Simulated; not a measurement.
Consider a crystal of InAs in space group P6_3/mmc (No. 194), with In on 2b; As on 2c. The guess for InAs was made by a generator: sheets of the CuTe type stacked in turn (elements of the layers in order: InAs (CuTe type), InAs (CuTe type)). A sheet's type names the database crystal that the layer was cut from.

Computed with DFT PBE+D3(BJ), scalar-relativistic, plane waves, PAW. Cutoff 420 eV, Γ-centred mesh, Gaussian smearing, no spin polarisation.

Energies over the elements count from the elements' standard structures at the same level, with no fitted energy shifts.

Q: Give the relaxed lattice parameters and positions.

A:

Space group P6_3/mmc (No. 194). a = 4.453 Å, b = 4.453 Å, c = 6.795 Å, α = 90.00°, β = 90.00°, γ = 120.00°
```json
{"atom": "In", "site": "2b", "symmetry": "-6m2", "x": "0.0000", "y": "0.0000", "z": "0.7500"}
{"atom": "As", "site": "2c", "symmetry": "-6m2", "x": "0.6667", "y": "0.3333", "z": "0.7500"}
```

In is surrounded by 3 As at 2.57 Å; As is surrounded by 3 In at 2.57 Å. Another local minimum with the same sites may exist.

Q: Where does its energy lie, and is it a metal?

A: The formation energy is +0.32 eV/atom and the gap on the 12×12×8 mesh of the 4-atom cell is 0 eV (a metal). A positive value: parting into the elements would lower its energy.

The last run used Gaussian smearing of 0.10 eV. A structure relaxed within its symmetry needn't be a true minimum.

Wall times with 4 atoms in the input, where recorded: PBE+D3(BJ) single point, 6.2 s; PBE+D3(BJ) cell relaxation (2 runs), 2.8 to 3.9 min each. They ran on one thread of Arm Neoverse N1. The times give a sense of scale, and aren't a controlled comparison. The hosts were shared, so the times are rough. The program was a development build.
